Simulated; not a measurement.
Notes on Mg$_{2}$Si

```
CELL_PARAMETERS angstrom
4.49924 0.00000 0.00000
2.08502 -3.79001 0.00000
0.00000 0.00000 15.10515
ATOMIC_POSITIONS crystal
Si 0.82358 0.83915 0.16128
Si 0.54427 0.50945 0.36086
Mg 0.19764 0.14360 0.05067
Mg 0.89371 0.70732 0.30878
Mg 0.56086 0.47998 0.18316
Mg 0.19830 0.14082 0.42152
```

Method: RPBE, no spin polarisation; PAW, plane waves to 420 eV, 5×5×1 (shifted by 0.5, 0.5, 0 steps) mesh, fermi-dirac occupations (width 0.0869 eV), atoms fixed.

- Charges: Bader charges in e: Mg +1.09 to +1.51, Si -2.74. In the mean Mg gives up most and Si takes most.
- Electronic structure: The gap on the k mesh is 0.37 eV; the mesh may miss the band edges, so the true gap of this level can be smaller.
- Forces: The largest is on Si1: 4.88 eV/Å, components (1.50, -0.27, -4.64). It makes 159° with the line to a nearest neighbour, Mg4 at 2.28 Å, pointing away from it.
- Formation energy: 0.50 eV an atom against the elements' usual phases (free molecules for gases, crystals otherwise, with no correction for O₂ or N₂), so at this geometry it isn't bound against them. Relaxing would lower it.

Origin: a slab in vacuum, so it need not be a known compound. Caveats: the exchange-correlation potential is rough where the density is thin; an odd or shifted mesh can miss the band edges, so this level's true gap may be smaller; atoms or cell far from equilibrium; forces of this functional can be a tenth off on these datasets; stress is the mean over slab and vacuum.

The run behind this (6 atoms in its input) took 72 s (wall time) on 2 threads (processor not recorded). The program was a development build.
